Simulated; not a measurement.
YSb in the zincblende structure, relaxed with r2SCAN, was run in a PAW code under altered settings. All numbers are computed, without spin polarisation but where a row says otherwise.

```xyz
2
Lattice="0.0000 3.4683 3.4683 3.4683 0.0000 3.4683 3.4683 3.4683 0.0000" Properties=species:S:1:pos:R:3 pbc="T T T"
Y     0.0000    0.0000    0.0000
Sb    1.7341    1.7341    1.7341
```

The base run's other keys:
```yaml
kpoints:
  mp_grid: { grid: [4, 4, 4] }
hamiltonian:
  xc: pbesol
scf:
  occupations: { method: fixed }
  n_extra_bands: 4
```

It takes 6 iterations with 1639 plane waves at 420 eV and 8 k points, and leaves a mean stress of -1.27 GPa. The gap over this mesh is 1.399 eV.

Outcomes, with energy and stress as changes against the base:
```tsv
setting	outcome	ΔF (meV/atom)	Δ mean stress (GPa)	gap on the mesh (eV)	iterations
scf.mixing.beta: 1.0	converged	0.0	0.00	1.398	6
kpoints.mp_grid.grid: [0, 4, 4]	refused	–	–	–	–
basis.ecutwfc: 300	converged, warned	+53	-0.03	1.396	6
scf.occupations: cold 0.2	converged	0.0	0.00	1.399	6
scf.occupations: cold 0.05	converged	0.0	0.00	1.399	6
scf.occupations: fermi_dirac 0.2	converged	-3.3	0.00	1.404	6
kpoints.mp_grid.grid: [5, 5, 5]	converged	-0.6	+0.01	1.521	6
hamiltonian.dispersion: d3bj	converged	-317	-1.23	1.399	6
scf.mixing.preconditioner: kerker	converged	0.0	0.00	1.399	7
scf.mixing.ndim: 1	converged	0.0	0.00	1.398	21
scf.mixing.beta: 0.05	converged	0.0	0.00	1.399	7
hamiltonian.xc: hse6	refused	–	–	–	–
hamiltonian.xc: scan	refused	–	–	–	–
```
A dash marks a value that wasn't obtained or can't be compared. Stress is positive in compression.

- kpoints.mp_grid.grid: [0, 4, 4]. The program doesn't start. Error: invalid value for `kpoints.mp_grid.grid`: each dimension must be in 1..=255
- basis.ecutwfc: 300. 941 plane waves in place of 1639. The free energy moves by +53 meV an atom, the mean stress by -0.03 GPa and the gap on the mesh by -0.002 eV (to 1.396). The basis is too small: these are errors of the cutoff. Warned: cutoff below recommended.
- scf.occupations: fermi_dirac 0.2. The free energy moves by -3.3 meV an atom, the mean stress by 0.00 GPa and the gap on the mesh by +0.005 eV (to 1.404). The term −TS is -17.7 meV an atom. A width of 0.2 eV moves electrons across a gap of 1.40 eV: this is no longer the ground state.
- kpoints.mp_grid.grid: [5, 5, 5]. The free energy moves by -0.6 meV an atom, the mean stress by +0.01 GPa and the gap on the mesh by +0.123 eV (to 1.521). The gap changes mostly because other points are sampled; a mesh that misses a band edge overestimates it. The difference shows how far the base mesh is converged.
- hamiltonian.dispersion: d3bj. The free energy moves by -317 meV an atom, the mean stress by -1.23 GPa and the gap on the mesh by 0.000 eV (to 1.399). A pairwise correction adds to energy, forces and stress and leaves the bands alone.
- hamiltonian.xc: hse6. It is rejected at once. Error: YAML parse error: line 12 column 7: hamiltonian.xc: unknown variant `hse6`, expected one of […]
- hamiltonian.xc: scan. It is rejected at once. Error: YAML parse error: line 12 column 7: hamiltonian.xc: unknown variant `scan`, expected one of […]

Within 1 meV an atom, 0.1 GPa and 0.005 eV of the base stay: scf.mixing.beta: 1.0; scf.occupations: cold 0.2; scf.occupations: cold 0.05; scf.mixing.preconditioner: kerker; scf.mixing.ndim: 1; scf.mixing.beta: 0.05.

Spin-orbit coupling is left out, which matters wherever the heavy atoms make up the band edges.

Time and hardware: 11 of the runs behind this (inputs of 2 atoms) needed 1.1 to 1.9 s of wall time each (median 1.3 s), on 4 threads (processor not recorded). Of these: PBEsol single point, 1.4 s. Launch command: `dft run input.yaml --threads 4 --pin off --max-ram 3686MiB --backend cpu --events-out ev --progress --plain --runs-dir out`. The program was a development build.
